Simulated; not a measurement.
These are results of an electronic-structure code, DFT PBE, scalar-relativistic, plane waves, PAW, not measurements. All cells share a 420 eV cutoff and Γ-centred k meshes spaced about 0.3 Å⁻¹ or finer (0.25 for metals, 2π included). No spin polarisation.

These are static total energies at zero pressure.

Two relaxed structures of Cu3Mo2:

A.

```yaml
crystal:
  lattice:
    - [1.59554, -2.09881, 0.00000]
    - [1.59554, 2.09881, 0.00000]
    - [0.00000, 0.00000, 20.54923]
  atoms:
    - { symbol: Cu, position: [0.25000, 0.75000, 0.04587] }
    - { symbol: Cu, position: [0.75000, 0.25000, 0.13772] }
    - { symbol: Cu, position: [0.25000, 0.75000, 0.23037] }
    - { symbol: Cu, position: [0.75000, 0.25000, 0.95413] }
    - { symbol: Cu, position: [0.75000, 0.25000, 0.76963] }
    - { symbol: Cu, position: [0.25000, 0.75000, 0.86228] }
    - { symbol: Mo, position: [0.25000, 0.75000, 0.44417] }
    - { symbol: Mo, position: [0.75000, 0.25000, 0.33357] }
    - { symbol: Mo, position: [0.75000, 0.25000, 0.55583] }
    - { symbol: Mo, position: [0.25000, 0.75000, 0.66643] }
```

B.

```yaml
crystal:
  lattice:
    - [-1.58492, 1.58492, 6.93456]
    - [1.58492, -1.58492, 6.93456]
    - [1.58492, 1.58492, -6.93456]
  atoms:
    - { symbol: Cu, position: [0.58952, 0.58952, 0.00000] }
    - { symbol: Cu, position: [0.00000, 0.00000, 0.00000] }
    - { symbol: Cu, position: [0.41047, 0.41047, 0.00000] }
    - { symbol: Mo, position: [0.20275, 0.20275, 0.00000] }
    - { symbol: Mo, position: [0.79725, 0.79725, 0.00000] }
```

**Question.** Which is lower in energy, and by how much?

**Answer.** A is lower, by 130 meV/atom. A has Cu and Mo ordered on bcc sites, space group Cmme (No. 67), 13.8 Å³/atom and no gap on its mesh; B has space group I4/mmm (No. 139), 13.9 Å³/atom and no gap. Counting all near atoms (those within 1.25 times the shortest distance at each site; a plus sign parts nearer from farther groups; a slash parts the counts of unlike sites), A has Cu 12, Mo 14/8+6 and B has Cu 10/10+4, Mo 10+4. Even the lower one lies +0.11 eV/atom against the reference forms of the elements (uncorrected), so neither is stable at this level. Both come from trial cells of a structure search.

Trial moments fell under 0.15 μB along the way in Cmme and I4/mmm; another start might hold them. With atoms moved at random, A came back. B had no clear such test and can be a saddle point.

Wall time of the runs with 5 to 10 atoms in the input, where recorded: PBE single point (2 runs), 42 to 46 s each; PBE cell relaxation (2 runs), 3.6 to 8.6 min each. They ran on one thread of Intel Xeon Platinum 8259CL (Skylake/Cascade Lake). Launch command: `dft run input.yaml --threads 1 --pin off --max-ram 2560MiB --backend cpu --events-out ev --progress --plain --runs-dir out`. The times give a sense of scale, and aren't a controlled comparison. The hosts were shared, so the times are rough. The program was a development build.
